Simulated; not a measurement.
# Trial structures of Sn₂TeS₃: starts and ends

Computed with an electronic-structure code, DFT PBE, scalar-relativistic, plane waves, PAW. Settings: cutoff 420 eV, Γ-centred meshes spaced at most about 0.3 Å⁻¹, and about 0.25 Å⁻¹ or finer for metals (2π included), Gaussian smearing. No spin polarisation in the final relaxations.

Each guess was relaxed in cell and atoms at zero pressure, within the symmetry of its start. These are static total energies at zero pressure. Coordination counts S or Te atoms around Sn (for each partner element, those within 1.25 times its shortest distance or 1.15 times the sum of covalent radii, where it is the nearest in units of that sum or under 1.3; the shortest distance is added where it exceeds 1.18 times the sum of covalent radii).

| guess | made from | start group | V start (Å³/atom) | end group | V end (Å³/atom) | coordination at the end | gap on mesh (eV) | E over the lowest end (meV/atom) |
| --- | --- | --- | --- | --- | --- | --- | --- | --- |
| 1 | CsCu3O2 type | P-3m1 | 32.2 | ? | ? | ? | ? | ? |
| 2 | Zr2AlFe3 type | R-3m | 29.7 | R-3m | 26.3 | Sn 3 from 3.3 Å | 0 | 278 |
| 3 | Zr3HC2 type | P-3m1 | 25.1 | P-3m1 | 24.2 | Sn 6 from 2.9 Å | 0 | 0 |
| 4 | Zr2Al3Ni type | R-3m | 29.4 | R-3m | 29.5 | Sn 4 | 0 | 113 |
| 5 | Pr3MgAl2 type | P4/mmm | 32.4 | P4/mmm | 21.9 | Sn 9 from 3.0 Å | 0 | 176 |
| 6 | GdSi2Rh3 type | P6/mmm | 26.2 | P6/mmm | 25.3 | Sn 6 | 0 | 172 |

Guess 1 as it starts:

```
Sn Te S
1.0
     5.99068    0.00000    0.00000
    -2.99534    5.18808    0.00000
     0.00000    0.00000    6.20977
Sn Te S
2 1 3
Direct
  0.33333 0.66667 0.19000
  0.66667 0.33333 0.81000
  0.00000 0.00000 0.50000
  0.50000 0.50000 0.00000
  0.50000 0.00000 0.00000
  0.00000 0.50000 0.00000
```

Question: Fill in the missing row: what does this guess relax into, and where does it rank?

Answer: It ends in space group P-3m1 (No. 164), with a = 5.130 Å, c = 7.754 Å, 29.5 Å³/atom and no gap. It lies 198 meV/atom over the lowest end, above guess 5 and below guess 2. Counting S or Te atoms around Sn, this end has Sn 6 and the lowest (guess 3) has Sn 6 from 2.9 Å.

```cif
data_structure
_symmetry_space_group_name_H-M 'P-3m1'
_symmetry_Int_Tables_number 164
_cell_length_a 5.1303
_cell_length_b 5.1303
_cell_length_c 7.7536
_cell_angle_alpha 90.000
_cell_angle_beta 90.000
_cell_angle_gamma 120.000
_cell_volume 176.73
loop_
_atom_site_label
_atom_site_type_symbol
_atom_site_symmetry_multiplicity
_atom_site_Wyckoff_symbol
_atom_site_fract_x
_atom_site_fract_y
_atom_site_fract_z
_atom_site_occupancy
Sn1 Sn 2 d 0.33333 0.66667 0.30632 1
Te1 Te 1 b 0.00000 0.00000 0.50000 1
S1 S 3 e 0.50000 0.50000 0.00000 1
```

Formation energies are uncorrected and refer to the elements' standard structures at the same level. The references include grey tin.

Question: Is the lowest end bound against the elements?

Answer: Yes: its formation energy is −0.10 eV/atom. Whether it is stable depends on the other phases of the system, which aren't compared here.

The k mesh leaves some 4 meV/atom of noise in the energy of each metallic cell. These runs have no spin–orbit coupling, which can matter for Te. A magnetic state wasn't ruled out in cells without spin, among them P6/mmm. The reference forms of S and Te are held partly by dispersion forces, which this level lacks. Cells relaxed within their symmetry can be saddle points. A lower structure may well exist outside this small set. Some candidate types were left out of the draw beforehand, so a known form may be missing.

Time and hardware: 6 of the runs behind this (PBE cell relaxation; inputs of 6 atoms) took 3.3 to 11 min of wall time each (median 6.7 min), on one thread of Intel Xeon at 2.5 GHz (Skylake/Cascade Lake). Launch command: `dft run input.yaml --threads 1 --pin off --max-ram 2560MiB --backend cpu --events-out ev --progress --plain --runs-dir out`. The hosts were shared, so the times are rough. The program was a development build.
